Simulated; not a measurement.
Cu Kα1 powder pattern (kinematic, no thermal factors).
2θ (°) (relative intensity): 27.98 (100), 32.41 (37), 46.50 (45), 55.14 (44), 57.82 (10), 67.87 (7), 74.94 (17), 77.23 (13), 86.27 (15)

The pattern is computed from a structure relaxed with DFT PBE, scalar-relativistic, plane waves, PAW. No spin polarisation. Its elements are O, Te.

Question: Give the structure.

Answer: TeO.
Space group F-43m (No. 216). a = 5.520 Å, b = 5.520 Å, c = 5.520 Å, α = 90.00°, β = 90.00°, γ = 90.00°
| atom | site | symmetry | x | y | z |
| --- | --- | --- | --- | --- | --- |
| Te | 4d | -43m | 0.2500 | 0.2500 | 0.7500 |
| O | 4a | -43m | 0.0000 | 0.0000 | 0.0000 |

A pattern alone doesn't exclude other cells with like lines; this is the one computed.

Another cell of TeO relaxed alike, in Pmma, lies 0.65 eV/atom lower, so this cell isn't the stable form at this level.

The structure comes from a generated guess; another structure or a mixture of phases may lie lower.

Wall-clock times, where recorded: PBE single point (2 atoms), 53 s; PBE cell relaxation (2 runs, 2 to 4 atoms), 21 s to 4.9 min each. They ran on one thread of Intel Xeon at 2.7 GHz. Each time covers all that its run computed. The hosts were shared with other jobs. The program was a development build.
